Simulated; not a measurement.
## CdI2-type CmN₂

Computed with an electronic-structure code (plane waves, PAW, 420 eV cutoff): PBE, scalar-relativistic, collinear spin, 12×12×6 k-mesh, Gaussian smearing of 0.05 eV. The datasets are the program's generated set soft_2.

```yaml
crystal:
  lattice:
    - [3.49523, 0.00000, 0.00000]
    - [-1.74761, 3.02696, 0.00000]
    - [0.00000, 0.00000, 6.52656]
  atoms:
    - { symbol: Cm, position: [0.00000, 0.00000, 0.00000] }
    - { symbol: N, position: [0.33333, 0.66667, 0.13260] }
    - { symbol: N, position: [0.66667, 0.33333, 0.86740] }
```

The structure was built from a prototype; whether the compound forms in it isn't claimed.

Magnetic state: ferromagnetic, site spin moments Cm 4.78; N -0.57 μB.

The geometry was relaxed with PBE and stays fixed; the gap of the first row includes a band path, the others are on their meshes. A negative pressure means that the level wants a smaller cell.

| level | k-mesh | gap (eV) | P (GPa) | largest spin moment (μB) | f electrons (Löwdin) | rough cost (core-min) |
| --- | --- | --- | --- | --- | --- | --- |
| PBE | 12×12×6 | 0.27 | 0.0 | 4.78 | 7.12 | – |
| PBE with spin–orbit coupling, moments started along [001] | 12×12×6 | 0.20 | -2.1 | 4.31 | 7.06 | 5 |
| r²SCAN | 12×12×6, 500 eV | 0.38 | 2.5 | 5.20 | 7.04 | 3 |

Q: What do the gap, the largest spin moment and the pressure become under PBEsol (12×12×6)?

A: Gap 0.24 eV, pressure -3.7 GPa, largest spin moment 4.74 μB.

Q: What do the gap, the largest spin moment and the pressure become under LDA (12×12×6)?

A: Gap 0.17 eV, pressure -6.7 GPa, largest spin moment 4.65 μB.

**Why the levels differ.**

The pressures rise from LDA over PBEsol to PBE. The gradient terms favour an uneven density and so weaken the binding; PBEsol's are smaller than PBE's, and LDA has none.

Site moments are integrated over atomic spheres, and over Gaussian weights of 0.5 Å with spin–orbit coupling, which catches less, so rows with and without it don't compare exactly; the coupling itself also lowers spin moments.

Semilocal functionals without a U place occupied f levels too high and empty ones too low, so gaps that touch them come out too small. The structure is built of weakly bound layers, and this functional has no dispersion term, so their spacing and all that hangs on it (volume, the soft elastic constants, low modes, dielectric constants) are poorly given.

Levels after the first row that show no cost went on from its state.

Pressures are a third of the stress tensor's trace; costs are rough, on shared cores.

A lower state of the open shells can't be excluded.
